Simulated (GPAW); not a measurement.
# SiTe (Pm-3m) in GPAW: single point with LDA

Aim: the single point of SiTe with LDA.

Everything below comes from runs of GPAW 26.7.0. Logs are shortened: lines on timing, memory, paths and dates and some standing lists are left out, and cuts for length are marked. The log counts tension as positive stress, the text compression.

### 1 The crystal as given

The structure is cubic, space group Pm-3m (No. 221). Conventional cell: a = 3.768 Å, b = 3.768 Å, c = 3.768 Å, α = 90.00°, β = 90.00°, γ = 90.00°. Around Si (site symmetry m-3m) lie 8 Te at 3.26 Å. Around Te (site symmetry m-3m) lie 8 Si at 3.26 Å.

The cell was built by a generator and needn't be a form met in nature.

### 2 Single point, LDA

The input, run.py:

```python
from ase.dft.bandgap import bandgap
from ase.io import read, write
from ase.units import GPa
from gpaw import GPAW, PW

atoms = read('POSCAR')

calc = GPAW(mode=PW(400),
            xc='LDA',
            kpts={'size': (6, 6, 6), 'gamma': True},
            occupations={'name': 'fermi-dirac', 'width': 0.05},
            nbands=13,
            maxiter=120,
            txt='gpaw.txt')
atoms.calc = calc
energy = atoms.get_potential_energy()
forces = atoms.get_forces()
stress = atoms.get_stress()
calc.write('gs.gpw')
write('result.traj', atoms)
print(f'Energy: {energy:.6f} eV')
print('Forces (eV/A):')
print(forces.round(4))
print('Stress (GPa):', (stress / GPa).round(3))
print('Fermi level:', round(calc.get_fermi_level(), 4), 'eV')
print(f'Gap: {bandgap(calc)[0]:.4f} eV, direct: {bandgap(calc, direct=True)[0]:.4f} eV')
```

The input, POSCAR:

```
SiTe
1.0
    3.7679526000      0.0000000000      0.0000000000
    0.0000000000      3.7679526000      0.0000000000
    0.0000000000      0.0000000000      3.7679526000
Si Te
1 1
Direct
    0.0000000000      0.0000000000      0.0000000000
    0.5000000000      0.5000000000      0.5000000000
```

Potentials or basis: the program's PAW data sets (release 1.2.1) made for this functional, pw.

Run with:

```sh
$ OMP_NUM_THREADS=1 python run.py
```

gpaw.txt:

```text
__  _  _
 | _ |_)|_||  |
 |__||  | ||/\| - 26.7.0

Input parameters:
  mode=PW(ecut=400.0),
  kpts=MonkhorstPack(size=(6, 6, 6), gamma=True),
  maxiter=120,
  nbands=13,
  occupations=Occupations(name='fermi-dirac', width=0.05),
  xc=XC(name='LDA')

Diagonalizing LCAO Hamiltonian
Converting LCAO to pw mode
   .--------.
  /|        |
 * |        |
 | |        |
 | |   Te   |
 | .--------.
 |/        /
 Si-------*

Atoms  # Å, Bohr magnetons
|   | symbol |        x |        y |        z |    initial magnetic moments |
|---|--------|----------|----------|----------|-----------------------------|
| 0 |     Si | 0.000000 | 0.000000 | 0.000000 | ( 0.0000,  0.0000,  0.0000) |
| 1 |     Te | 1.883976 | 1.883976 | 1.883976 | ( 0.0000,  0.0000,  0.0000) |

Unit cell  # Å
| periodic |        x |        y |        z |  lengths |    angles |
|----------|----------|----------|----------|----------|-----------|
|      yes | 3.767953 | 0.000000 | 0.000000 | 3.767953 | 90.000000 |
|      yes | 0.000000 | 3.767953 | 0.000000 | 3.767953 | 90.000000 |
|      yes | 0.000000 | 0.000000 | 3.767953 | 3.767953 | 90.000000 |

Number of symmetries: 48
Symmetry operations  # r_c * U_cc + t_c -> r_c
|    | kind |            matrix            |
|----|------|------------------------------|
|  0 |  E   |  1, 0, 0,  0, 1, 0,  0, 0, 1 |
|  1 |  σ   |  1, 0, 0,  0, 1, 0,  0, 0,-1 |
|  2 |  σ   |  1, 0, 0,  0, 0, 1,  0, 1, 0 |
|  3 |  C4  |  1, 0, 0,  0, 0, 1,  0,-1, 0 |
|  4 |  C4  |  1, 0, 0,  0, 0,-1,  0, 1, 0 |
|  5 |  σ   |  1, 0, 0,  0, 0,-1,  0,-1, 0 |
|  6 |  σ   |  1, 0, 0,  0,-1, 0,  0, 0, 1 |
|  7 |  C2  |  1, 0, 0,  0,-1, 0,  0, 0,-1 |
|  8 |  σ   |  0, 1, 0,  1, 0, 0,  0, 0, 1 |
|  9 |  C2  |  0, 1, 0,  1, 0, 0,  0, 0,-1 |
| 10 |  C3  |  0, 1, 0,  0, 0, 1,  1, 0, 0 |
| 11 |  S6  |  0, 1, 0,  0, 0, 1, -1, 0, 0 |
| 12 |  S6  |  0, 1, 0,  0, 0,-1,  1, 0, 0 |
| 13 |  C3  |  0, 1, 0,  0, 0,-1, -1, 0, 0 |
| 14 |  C4  |  0, 1, 0, -1, 0, 0,  0, 0, 1 |
| 15 |  S4  |  0, 1, 0, -1, 0, 0,  0, 0,-1 |
| 16 |  C3  |  0, 0, 1,  1, 0, 0,  0, 1, 0 |
| 17 |  S6  |  0, 0, 1,  1, 0, 0,  0,-1, 0 |
| 18 |  σ   |  0, 0, 1,  0, 1, 0,  1, 0, 0 |
| 19 |  C4  |  0, 0, 1,  0, 1, 0, -1, 0, 0 |
| 20 |  C2  |  0, 0, 1,  0,-1, 0,  1, 0, 0 |
| 21 |  S4  |  0, 0, 1,  0,-1, 0, -1, 0, 0 |
| 22 |  S6  |  0, 0, 1, -1, 0, 0,  0, 1, 0 |
| 23 |  C3  |  0, 0, 1, -1, 0, 0,  0,-1, 0 |
| 24 |  S6  |  0, 0,-1,  1, 0, 0,  0, 1, 0 |
| 25 |  C3  |  0, 0,-1,  1, 0, 0,  0,-1, 0 |
| 26 |  C4  |  0, 0,-1,  0, 1, 0,  1, 0, 0 |
| 27 |  σ   |  0, 0,-1,  0, 1, 0, -1, 0, 0 |
| 28 |  S4  |  0, 0,-1,  0,-1, 0,  1, 0, 0 |
| 29 |  C2  |  0, 0,-1,  0,-1, 0, -1, 0, 0 |
| 30 |  C3  |  0, 0,-1, -1, 0, 0,  0, 1, 0 |
| 31 |  S6  |  0, 0,-1, -1, 0, 0,  0,-1, 0 |
| 32 |  C4  |  0,-1, 0,  1, 0, 0,  0, 0, 1 |
| 33 |  S4  |  0,-1, 0,  1, 0, 0,  0, 0,-1 |
| 34 |  S6  |  0,-1, 0,  0, 0, 1,  1, 0, 0 |
| 35 |  C3  |  0,-1, 0,  0, 0, 1, -1, 0, 0 |
| 36 |  C3  |  0,-1, 0,  0, 0,-1,  1, 0, 0 |
| 37 |  S6  |  0,-1, 0,  0, 0,-1, -1, 0, 0 |
| 38 |  σ   |  0,-1, 0, -1, 0, 0,  0, 0, 1 |
| 39 |  C2  |  0,-1, 0, -1, 0, 0,  0, 0,-1 |
| 40 |  σ   | -1, 0, 0,  0, 1, 0,  0, 0, 1 |
| 41 |  C2  | -1, 0, 0,  0, 1, 0,  0, 0,-1 |
| 42 |  C2  | -1, 0, 0,  0, 0, 1,  0, 1, 0 |
| 43 |  S4  | -1, 0, 0,  0, 0, 1,  0,-1, 0 |
| 44 |  S4  | -1, 0, 0,  0, 0,-1,  0, 1, 0 |
| 45 |  C2  | -1, 0, 0,  0, 0,-1,  0,-1, 0 |
| 46 |  C2  | -1, 0, 0,  0,-1, 0,  0, 0, 1 |
| 47 |  i   | -1, 0, 0,  0,-1, 0,  0, 0,-1 |

BZ-sampling:
  Number of BZ points: 216
  Number of IBZ points: 20

  Monkhorst-Pack size: [6, 6, 6]
  Monkhorst-Pack shift: [0.08333333333333333, 0.08333333333333333, 0.08333333333333333]

K-points  # in reciprocal-cell coordinates
|     |                                coordinates |     weight |
|-----|--------------------------------------------|------------|
|   0 | (  0.00000000,   0.00000000,   0.00000000) | 0.00462963 |
|   1 | (  0.16666667,   0.00000000,   0.00000000) | 0.02777778 |
|   2 | (  0.16666667,   0.16666667,   0.00000000) | 0.05555556 |
|   3 | (  0.16666667,   0.16666667,   0.16666667) | 0.03703704 |
|   4 | (  0.33333333,   0.00000000,   0.00000000) | 0.02777778 |
|   5 | (  0.33333333,   0.16666667,   0.00000000) | 0.11111111 |
|   6 | (  0.33333333,   0.16666667,   0.16666667) | 0.11111111 |
|   7 | (  0.33333333,   0.33333333,   0.00000000) | 0.05555556 |
|   8 | (  0.33333333,   0.33333333,   0.16666667) | 0.11111111 |
|   9 | (  0.33333333,   0.33333333,   0.33333333) | 0.03703704 |
| ... |                                            |            |
|  19 | (  0.50000000,   0.50000000,   0.50000000) | 0.00462963 |

Plane wave coefficients: 992
Cutoff: 400.0 eV

Spin-components: 1 (collinear spins)
Bands:           13
Projectors:      10
Spin-degeneracy: 2
Datatype:        complex128

Parallelization:
  kpt:    1
  domain: 1
  band:   1

Density:
  Valence electrons: 10.0
  Components: 1
  Grid points: [18 18 18]
  Charge: 0.0  # |e|

Potential:
  Grid points: [18 18 18]

species:
  Si:
    name:    Silicon
    Z:       14.0
    valence: 4
    core:    10
    charge:  0.0  # [|e|]
    compensation charges:
      type: gauss
      rc: 0.33  # [Å]
      lmax: 2
    cutoffs:
      filter: 1.86  # [Å]
      core: 2.06  # [Å]
    projectors
    | kind |    occ | energy [eV] | rcut [Å] |
    |------|--------|-------------|----------|
    |   3s |  2.000 |     -10.878 |    1.058 |
    |   3p |  2.000 |      -4.162 |    1.058 |
    |    s |        |      16.334 |    1.058 |
    |    p |        |      23.049 |    1.058 |
    |    d |        |       0.000 |    1.058 |

    Using partial waves for Si as LCAO basis

  Te:
    name:    Tellurium
    Z:       52.0
    valence: 6
    core:    46
    charge:  0.0  # [|e|]
    compensation charges:
      type: gauss
      rc: 0.36  # [Å]
      lmax: 2
    cutoffs:
      filter: 2.09  # [Å]
      core: 3.17  # [Å]
    projectors
    | kind |    occ | energy [eV] | rcut [Å] |
    |------|--------|-------------|----------|
    |   5s |  2.000 |     -15.337 |    1.180 |
    |   5p |  4.000 |      -6.113 |    1.196 |
    |    s |        |      11.875 |    1.180 |
    |    p |        |      21.098 |    1.196 |
    |    d |        |       0.000 |    1.238 |

    Using partial waves for Te as LCAO basis

Reference energy: -192496.209326  # eV

eigensolver:
  PPCG
  Converge bands: occupied
  niter=2

density mixing:
  MSR1-Mixer
  Pratt-step length: 0.05
  Maximum mixing coefficient: 0.75
  Old densities: 10
  SVD Regularization: 0.005
  Good broyden scale: 1.0
  Trust region scale: 1.0
  Backstep threshold: 4.0
  History deletion threshold: 6.0
  Fourier metric: weight=20.0, sigma=0.015

occupation numbers:
  Fermi-Dirac:
    width: 0.0500  # eV

poisson solver:
  ecut: 3200.0  # eV

xc functional:
  name: None

convergence criteria:
- Maximum [total energy] change in last 3 cyles: 0.0005 eV / valence electron
- Maximum integral of absolute [dens]ity change: 0.0001 electrons / valence electron
- Maximum integral of absolute [eigenst]ate change: 4e-08 eV^2 / valence electron
maximum number of iterations: 120

SCF iterations
|iter     | |      energy | eigst |  dens |
|---------|-|-------------|-------|-------|
|iter:   1| |   -8.494508 | -0.43 |       |
|iter:   2| |   -8.490078 | -2.72 | -1.32 |
|iter:   3| |   -8.460058 | -3.12 | -1.36 |
|iter:   4| |   -8.458573 | -4.19 | -1.96 |
|iter:   5| |   -8.458567c| -5.83 | -2.69 |
|iter:   6| |   -8.458578c| -7.08 | -3.52 |
|iter:   7| |   -8.458575c| -7.55c| -4.18c|

Converged in 7 steps
Energy contributions relative to reference atoms: (reference = -192496.209326)

Energy contributions:
  Kinetic:          -2.444457
  Coulomb:           0.605017
  Zero:              0.082231
  External:          0.000000
  Xc:               -6.696234
  Entropy:          -0.010264
  Spinorbit:         0.000000
  ----------------------------
  Free energy:      -8.463706
  Extrapolated:     -8.458575

dipole moment: (-8.350188, -8.350188, -8.350188)  # |e|*Ang

Fermi level: 5.611
Eigenvalues  # (at kpt = [0.000, 0.000, 0.000])
| band index |      eig [eV] | occ [0-2] |
|------------|---------------|-----------|
|          0 |        -7.045 |     2.000 |
|          1 |         0.204 |     2.000 |
|          2 |         3.832 |     2.000 |
|          3 |         3.832 |     2.000 |
|          4 |         3.832 |     2.000 |
|          5 |         8.943 |     0.000 |
|          6 |         8.943 |     0.000 |
|          7 |        10.135 |     0.000 |
|          8 |        10.135 |     0.000 |
|          9 |        10.135 |     0.000 |
|         10 |        15.869 |     0.000 |
|         11 |        15.869 |     0.000 |
|         12 |        17.176 |     0.000 |

No gap
No difference between direct/indirect transitions

Forces  # eV/Ang
|        x |        y |       z |
|----------|----------|---------|
|  0.00000 |  0.00000 | 0.00000 |  # Si   0
| -0.00000 | -0.00000 | 0.00000 |  # Te   1

Stress tensor  # eV/Ang^3
|        x |        y |        z |
|----------|----------|----------|
| 0.055962 | 0.000000 | 0.000000 |
| 0.000000 | 0.055962 | 0.000000 |
| 0.000000 | 0.000000 | 0.055962 |

# Writing to gs.gpw (mode='')
```

Wall time 5.1 s (1 thread of Arm Neoverse V1, shared host); peak memory 0.13 GiB.

The run converged, but some of its settings lie outside the range that counts as converged, so its numbers aren't taken as properties of the crystal.

What came out:

| Quantity | Value |
| --- | --- |
| Free energy | -8.4637 eV |
| Pressure | -9.0 GPa |
| Band gap on the k mesh | none (metal or under the smearing width) |

Caveat: the cutoff is short for stress and forces, so pressures can be off by a GPa or more.
